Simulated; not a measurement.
## Energy, volume and coordination in Cd2Te

Level of theory: DFT PBE, scalar-relativistic, plane waves, PAW. All cells share a 420 eV cutoff and Γ-centred k meshes spaced about 0.3 Å⁻¹ or finer (0.25 for metals, 2π included). No spin polarisation.

These are static total energies at zero pressure. Rows are sorted by volume; energies count from the lowest form computed. Coordination counts Te atoms around Cd (those within 1.25 times the shortest such distance or 1.15 times the sum of covalent radii; a plus sign parts nearer from farther groups; the shortest distance is added where it is long for a bond; a slash parts the counts of unlike sites). The table shows 5 of 6 forms computed.

```
row                             form    source  atoms       coordination  V (Å³/atom)  gap on mesh (eV)  ΔE (meV/atom)
  1  anti-cadmium iodide type, P-3m1  invented      3               Cd 3         28.5                 0              0
  2                              R32  invented      6             Cd 2/6         29.3                 0             18
  3                             R-3m  invented      3             Cd 3+1         29.4                 0              ?
  4                             Pnnm  invented      6               Cd 3         33.0                 0              2
  5                           P4/nmm  invented      6  Cd 4/4 from 3.8 Å         33.5                 0             19
```

The cell of row 3:

Space group R-3m:H (No. 166). a = 4.433 Å, b = 4.433 Å, c = 15.564 Å, α = 90.00°, β = 90.00°, γ = 120.00°
```
atom  site  symmetry       x       y       z
  Cd    6c        3m  0.3333  0.6667  0.8883
  Te    3a       -3m  0.0000  0.0000  0.0000
```

Question: How far above the lowest form does the open row lie?

Answer: 52 meV/atom, which puts it above row 5, the highest in the table. Counting Te atoms around Cd, row 3 has Cd 3+1 and the lowest form (row 1) has Cd 3.

An observed structure of this formula, if there is one, may be missing.

Spin–orbit coupling, which can matter for Te, is left out. The zero gap of Pnnm may come from the functional, which often closes small gaps, or the cell may be a true semimetal. Cells relaxed within their symmetry can be saddle points. Some types were kept out of the candidates beforehand, so the set may lack a known form.

Timing: 13 of the runs behind this (1 unconverged or failed) lasted 17 s to 4.5 min of wall time each (median 1.8 min), on 1 to 3 threads of Intel Xeon at 2.7 GHz. Of these: PBE cell relaxation (11 runs, 3 to 6 atoms), 17 s to 3 min each on one thread; PBE phonon run, 4.5 min on 3 threads. Launch command of the longest: `dft run input.yaml --threads 3 --pin off --max-ram 7680MiB --backend cpu --events-out ev --progress --plain --runs-dir out`. This isn't a like-for-like benchmark. The hosts were shared with other jobs. The program was a development build.
